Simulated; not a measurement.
# Orderings of Be₃ZnSe₄ on the zinc blende lattice

Method: DFT PBE, scalar-relativistic, plane waves, PAW. Settings: cutoff 420 eV, Γ-centred meshes spaced at most about 0.3 Å⁻¹ (2π included), Gaussian smearing. No spin polarisation.

These are static total energies at zero pressure. Each row is a relaxed arrangement of Be and Zn on shared sites of the zinc blende type. The column n gives the unlike atoms among the 12 nearest shared sites, averaged over those sites; energies count from the lowest row.

```json
{"row": "1", "space group": "P-4m2 (No. 115)", "source": "invented", "atoms": "8", "n (of 12)": "4.00", "V (Å³/atom)": "18.80", "gap on mesh (eV)": "2.61", "ΔE (meV/atom)": "0.0"}
{"row": "2", "space group": "Amm2 (No. 38)", "source": "invented", "atoms": "8", "n (of 12)": "5.00", "V (Å³/atom)": "18.86", "gap on mesh (eV)": "2.48", "ΔE (meV/atom)": "?"}
{"row": "3", "space group": "P-43m (No. 215)", "source": "invented", "atoms": "8", "n (of 12)": "6.00", "V (Å³/atom)": "18.82", "gap on mesh (eV)": "2.75", "ΔE (meV/atom)": "4.6"}
```

The cell of row 2:

```cif
data_structure
_symmetry_space_group_name_H-M 'Amm2'
_symmetry_Int_Tables_number 38
_cell_length_a 3.7554
_cell_length_b 7.5273
_cell_length_c 10.6754
_cell_angle_alpha 90.000
_cell_angle_beta 90.000
_cell_angle_gamma 90.000
_cell_volume 301.78
loop_
_atom_site_label
_atom_site_type_symbol
_atom_site_symmetry_multiplicity
_atom_site_Wyckoff_symbol
_atom_site_fract_x
_atom_site_fract_y
_atom_site_fract_z
_atom_site_occupancy
Be1 Be 4 d 0.00000 0.25061 0.24978 1
Be2 Be 2 b 0.50000 0.50000 0.00040 1
Zn1 Zn 2 b 0.50000 0.50000 0.50147 1
Se1 Se 4 e 0.50000 0.26298 0.13137 1
Se2 Se 2 a 0.00000 0.50000 0.36089 1
Se3 Se 2 a 0.00000 0.50000 0.87494 1
```

Task: Take rows 1 and 3 to fix a model with nearest pairs alone, and estimate the missing value.

Result: The slope is (4.6 − 0.0)/(6.00 − 4.00) = 2.3 meV/atom for each unlike neighbour. At n = 5.00 that gives 0.0 + (2.3) × (5.00 − 4.00) = 2.3 meV/atom. The computed value is 10.4 meV/atom, so the model is off by -8.1. Nearest pairs aren't enough here: farther pairs and the strain of relaxing around atoms of unlike size count too.

Kohn–Sham gaps at this level usually fall short of measured ones. The one arrangement computed on the wurtzite type lies 20 meV/atom higher than the lowest row. Only small cells were tried; in real samples the shared sites are often disordered. Some candidate types were left out of the draw beforehand, so a known form may be missing.

Wall times, where recorded: PBE cell relaxation (4 runs, 8 atoms), 6.7 to 53 s each; PBE phonon run (2 runs), 2.2 to 14 min each. They ran on one thread of Intel Xeon 6975P-C (Granite Rapids). Launch command: `dft run input.yaml --threads 1 --pin off --max-ram 2560MiB --backend cpu --events-out ev --progress --plain --runs-dir out`. This isn't a like-for-like benchmark. The hosts were shared, so the times are rough. The program was a development build.
